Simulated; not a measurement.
# CrGeAu: input and output

Input file of the program:

```yaml
crystal:
  lattice:
    - [-2.07446291, 3.39551455, 3.53296781]
    - [4.14892682, 0.0, 0.0]
    - [2.07446291, 3.39551455, -3.53296781]
  atoms:
    - { symbol: Cr, position: [0.5913, 0.5913, 0.4087] }
    - { symbol: Cr, position: [0.2201, 0.7201, 0.7799] }
    - { symbol: Ge, position: [0.64643, 0.32323, 0.99997] }
    - { symbol: Ge, position: [3.0e-05, 0.32323, 0.35357] }
    - { symbol: Au, position: [0.2028, 0.0, 0.2028] }
    - { symbol: Au, position: [0.7972, 0.0, 0.7972] }
  symmetry: { tolerance: 0.0003 }
kpoints:
  mp_grid: { grid: [8, 8, 8], shift: [0, 0, 0] }
  band_path:
    path:
      - [0.0, 0.0, 0.0]
      - [-0.5, 0.0, 0.5]
      - [-0.66380696, 0.32761392, 0.66380696]
      - [-0.33619304, 0.67238608, 0.33619304]
      - [0.0, 0.0, 0.0]
      - [-0.48092547, 0.0, -0.48092547]
      - [-0.51907453, 0.0, 0.48092547]
      - [-0.5, 0.0, 0.5]
      - [0.0, 0.0, 0.0]
      - [-0.5, 0.5, 0.5]
      - [-0.75, 0.5, 0.25]
    npoints: 7
magnetization:
  spin_polarized: false
scf:
  occupations: { method: fermi_dirac, width: 0.0402 }
  lower_state_search: "off"
  max_iter: 200
hamiltonian:
  pseudopotentials: { kind: paw }
  xc: pbesol
basis:
  ecutwfc: 420
  fft_grid_basis: typed
output:
  forces: true
  stress: true
  eigenvalues: true
  bader: true
  populations: true
  elf: true
  write_potential: true
  volumetric_format: npy
  dos:
    e_range: [-12, 8]
    de: 0.05
    projected: { site_lists: { Au: [Au], Cr: [Cr], Ge: [Ge] } }
checkpoint:
  read: saved_state
```

Launched with:

```sh
dft run input.yaml --threads 1 --pin off --max-ram 2560MiB --backend cpu --events-out ev --progress --plain --runs-dir out
```

The saved state is an earlier solution for the same cell, perhaps on another mesh. 

Parts of the output:

```
Warning: crystal.lattice misses the space group found at crystal.symmetry.tolerance 3.0e-4 in a digit that the deck types, which is why this is a warning: making the lattice exact moves one of its numbers by a whole unit of that number's last typed decimal, or more. The operation that it misses by the most changes a squared length by the fraction 2.83e-7.
Pseudopotentials: kind: paw
Pseudopotential: Cr, paw, valence charge 14, recommended cutoff 420 eV (normal), Cr.paw
Pseudopotential: Ge, paw, valence charge 14, recommended cutoff 420 eV (normal), Ge.paw
Pseudopotential: Au, paw, valence charge 19, recommended cutoff 420 eV (normal), Au.paw
Functional definition: PBEsol
  exchange = pbesol_x
  correlation = pbesol_c
Crystal: 6 atoms, lattice volume = 99.543 Å³
Basis set: ecut = 420 eV, 1939 PW (Γ), exchange–correlation on 72×60×72 points (8 copies of the dense FFT grid, shifted against one another)
Bands: 57, of which v1, the nominal top of the filled ones, is band 47 counted from 1 (46 counted from 0)
Symmetry: 4 space group operations
Space group: Imm2 (ITA 44), of the structure as read, at distance tolerance 1.4e-3 Å
k-points: 95 of 512 (time reversal used)
Initial density: read from a saved state, or passed on in memory by an earlier SCF of this step, an earlier step, the calling program or the single point that the run made first
Functional: x = pbesol(κ = 0.804, μ = 0.1235), c = pbesol(β = 0.046)
Free energy (F): -41215.3026 eV
Harris-Foulkes:  -41215.3026 eV  (|F-HF|=7.88e-9)
Internal energy: -41215.2353 eV  (E = F + TS)
E sigma→0 (E₀):  -41215.2689 eV
Entropy (-TS):   -0.0673 eV (-11.212 meV/atom)
Fermi energy:    15.9014 eV
--- Stress (GPa, compression-positive) ---
       -4.4336       0.0000       0.0000
        0.0000     -10.6070       0.0000
        0.0000       0.0000      -4.1987
  P = ⅓ Tr σ = -6.4131 GPa (-64.131 kbar)
--- Löwdin populations: 6 sites ---
  site symbol       q [e]
     0     Cr     13.7925
     1     Cr     13.8099
     2     Ge     14.5089
     3     Ge     14.5089
     4     Au     18.3822
     5     Au     18.3822
  spilling = 0.0065 (of n_electrons = 94.0000)
```

Absolute energies hang on the potentials; compare differences alone.

Origin: a known structure type with other elements, at an estimated volume, so it need not be a known compound. Caveats: no spin polarisation, so a magnetic state may lie lower; atoms or cell far from equilibrium.

It took 2.1 min on 1 thread of Intel(R) Xeon(R) Platinum 8375C CPU @ 2.90GHz (Ice Lake), on a shared host, peak memory 0.74 GiB, starting from a saved density.
